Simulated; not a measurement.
Crystal: TaP.

```xyz
2
Lattice="2.9187 0.0000 0.0000 -1.4593 2.5277 0.0000 0.0000 0.0000 4.9507" Properties=species:S:1:pos:R:3 pbc="T T T"
Ta    0.0000    0.0000    2.4753
P     0.0000    0.0000    0.0000
```

The cell was built by a generator and needn't be a form met in nature.

```yaml
Program: an electronic-structure code
Task: relaxation of cell and atoms
Functional: PBE0
Potentials_or_basis: built-in PAW
Cutoff: "420 eV (not typed: the program's choice for these potentials)"
k_mesh: 5 × 5 × 3
Occupations: fermi-dirac, width 0.05 eV
Spin: no spin polarisation
```

At the start: volume 18.26 Å³/atom.

Question: How do energy, volume and symmetry change on relaxing?

Answer: It ends after 4 steps and the volume is 17.81 Å³/atom (-2.5 %); space group P6/mmm (No. 191, to 0.05 Å).

The path:
```csv
step,energy change (eV),largest force (eV/Å),volume (Å³)
1,0.0000,0.0000,36.52
2,-0.0105,0.0000,35.65
3,-0.0106,0.0000,35.62
4,-0.0104,0.0000,35.62
```

Final structure:
```cif
data_structure
_symmetry_space_group_name_H-M 'P 1'
_symmetry_Int_Tables_number 1
_cell_length_a 2.8937
_cell_length_b 2.8937
_cell_length_c 4.9118
_cell_angle_alpha 90.000
_cell_angle_beta 90.000
_cell_angle_gamma 120.000
_cell_volume 35.62
loop_
_atom_site_label
_atom_site_type_symbol
_atom_site_fract_x
_atom_site_fract_y
_atom_site_fract_z
_atom_site_occupancy
Ta1 Ta 0.00000 0.00000 0.50000 1
P1 P 0.00000 0.00000 0.00000 1
```

Caveat: the k mesh is coarse (spacing up to 0.50 Å⁻¹), so the values aren't converged, least of all with exact exchange; the plane-wave basis is chosen anew once the cell has moved, so the energies of steps on either side of that aren't comparable; the PAW data sets come from PBE, with cores solved anew for the run's functional, which leaves a small shift of forces and pressure.

The PBE0 cell relaxation behind this (2 atoms in its input) took 25 s (wall time) on one NVIDIA H100 GPU, with 2 threads of AMD EPYC 7R13 (Zen 3). The host was shared, and the program was a development build.
